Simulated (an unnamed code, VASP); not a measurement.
## One calculation of GaAs, two programs

```
Ga As
1.0
     3.81708    0.00000    0.00000
     0.00000    3.81708    0.00000
     0.00000    0.00000    6.81541
Ga As
2 2
Direct
  0.50000 0.00000 0.00000
  0.00000 0.50000 0.50000
  0.00000 0.00000 0.25000
  0.00000 0.00000 0.75000
```

Alike in both runs: functional PBE; k mesh 12 × 12 × 8; occupations gaussian, width 0.1 eV; no spin polarisation.

The unnamed code relaxed the structure, and its values are those at the end. VASP's run is a single point on that final structure, the one shown.

|  | VASP | unnamed code |
| --- | --- | --- |
| version | VASP 6.6.1 | unnamed code |
| potentials or method | VASP PAW PBE potentials, release 64 (Ga_d, As) | scalar-relativistic, plane waves, PAW |
| plane-wave cutoff (eV) | 520 | 420 |
| valence electrons in the cell | 36 | 56 |

The unnamed code gave:

```
gap on the k mesh at the Fermi level (eV) : none
pressure (GPa)                            : 0.0
```

**Question.** What did VASP give for the same quantities?

**Answer.** gap on the k mesh at the Fermi level (eV): none; pressure (GPa): 0.1.

A gap of «none» marks a metal or a gap that the smearing closes. The two sets of potentials don't hold the same shells in valence.

Run times:

- unnamed code: 152 s of wall time on 1 thread of an AMD EPYC 7R43 (Zen 3), started by `dft run input.yaml --threads 1 --pin off --max-ram 2048MiB --backend cpu --events-out ev --progress --plain --runs-dir out`.

Each run was timed once on a shared host, so it is rough. The unnamed code's time covers its whole relaxation, of 5 steps. The unnamed code was a development build.
